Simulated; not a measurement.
Trial structure of Mg3ZnO4, not yet relaxed:

Space group P4/mmm (No. 123). a = 3.893 Å, b = 3.893 Å, c = 5.506 Å, α = 90.00°, β = 90.00°, γ = 90.00°
```tsv
atom	site	symmetry	x	y	z
Mg	1a	4/mmm	0.0000	0.0000	0.0000
Mg	1c	4/mmm	0.5000	0.5000	0.0000
Mg	1b	4/mmm	0.0000	0.0000	0.5000
Zn	1d	4/mmm	0.5000	0.5000	0.5000
O	4i	2mm.	0.5000	0.0000	0.2500
```

Method: DFT PBE, scalar-relativistic, plane waves, PAW. Settings: cutoff 420 eV, Γ-centred mesh 4×4×4 on the computed 8-atom cell, Gaussian smearing of 0.10 eV; no spin polarisation.

Formation energies are uncorrected and refer to the elements' standard structures at the same level (O₂ as a molecule).

Problem. How far from equilibrium is it?

Solution. The pressure is -11.0 GPa (the mean over three directions, positive in compression), the largest force is 0.30 eV/Å, and the energy is −1.60 eV/atom against the elements. The shortest distance is 2.38 Å.

Problem. Is it a good guess?

Solution. A fair one: relaxing gains about 0.04 eV/atom in 9 ionic steps and ends at −1.634 eV/atom on the finer mesh. The symmetry stays P4/mmm (No. 123). The volume per atom shrinks by 9.0 %, from 10.4 to 9.5 Å³. The shortest distance goes from 2.38 Å (Mg–O and Zn–O) to 2.30 Å (Mg–O). Conventional cell: a = 3.773 Å, c = 5.338 Å. Around Mg on its first site lie 8 O at 2.30 Å and 6 Mg at 2.67 Å; Zn is surrounded by 8 O at 2.32 Å and 6 Mg at 2.67 Å; around O lie 6 Mg at 2.30–2.32 Å, 2 Zn at 2.32 Å and 6 O at 2.63–2.71 Å; 2 more sites not described.

The last run used an 8×8×6 mesh (in the run's order of axes) for its 8-atom cell and Gaussian smearing of 0.02 eV. The relaxation can't lower the symmetry of the start, and the grade says only how near the guess is to its own end. A structure relaxed within its symmetry needn't be a true minimum.

Wall time of the runs with 8 atoms in the input, where recorded: PBE single point, 6.7 s; PBE cell relaxation (2 runs), 42 to 49 s each. They ran on one thread of Arm Neoverse N1. Launch command: `dft run input.yaml --threads 1 --pin off --max-ram 2560MiB --backend cpu --events-out ev --progress --plain --runs-dir out`. This isn't a like-for-like benchmark. The hosts were shared with other jobs. The program was a development build.
